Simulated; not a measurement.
# AuCu3-type ZrIr₃

Level of theory: DFT, PBEsol, scalar-relativistic, no spin polarisation; plane waves to 420 eV with PAW datasets, Γ-centred 8×8×8 mesh, 0.05 eV Gaussian smearing; PAW files: the program's generated set soft_2.

```
CELL_PARAMETERS angstrom
3.93293 0.00000 0.00000
0.00000 3.93293 0.00000
0.00000 0.00000 3.93293
ATOMIC_POSITIONS crystal
Zr 0.00000 0.00000 0.00000
Ir 0.00000 0.50000 0.50000
Ir 0.50000 0.50000 0.00000
Ir 0.50000 0.00000 0.50000
```

The start was a prototype's sites filled with these elements; the Crystallography Open Database holds the compound in this structure.

Cell and atoms are those of this level's equilibrium.

The cell has space group Pm-3m (read at 0.01 Å). In it the stress is -0.01, -0.01, -0.01, 0.00, 0.00, 0.00 GPa and the largest force component 0.000 eV/Å. Each change below starts from this cell, without further relaxation. Stress is in GPa, positive in compression, in the order xx, yy, zz, yz, xz, xy; energies are counted from the cell above and are free energies with the smearing's entropy, which match forces and stress in a metal.

What happens when atom 3 (Ir) is moved by 0.02 Å along x?

The energy changes by 2.3 meV per cell, and the force on it along the shift is -0.234 eV/Å (−F/u = 11.69 eV/Å²). Stress: 0.03, 0.02, 0.01, 0.00, 0.00, 0.00.
```
atom  Fx (eV/Å)     Fy     Fz
 Zr1      0.110  0.000  0.000
 Ir2      0.092  0.000  0.000
 Ir3     -0.234  0.000  0.000
 Ir4      0.033  0.000  0.000
```
In a harmonic crystal the energy would rise by −½F·u = ½ × 11.69 × 0.02² eV = 2.3 meV, which matches.

A single strain component, atoms carried along, gave the stress 9.24, 4.88, 4.88, 0.00, 0.00, 0.00. Which component, and about how large?

An engineering strain of -2 % in xx; the energy changes by 34.0 meV per cell.

For elements this heavy, spin–orbit coupling would shift levels and gaps; it isn't included here.

Timing: 3 timed runs behind this (PBEsol single point; inputs of 4 atoms) took 4 to 12 s of wall time each, on 4 threads (processor not recorded). The program was a development build.
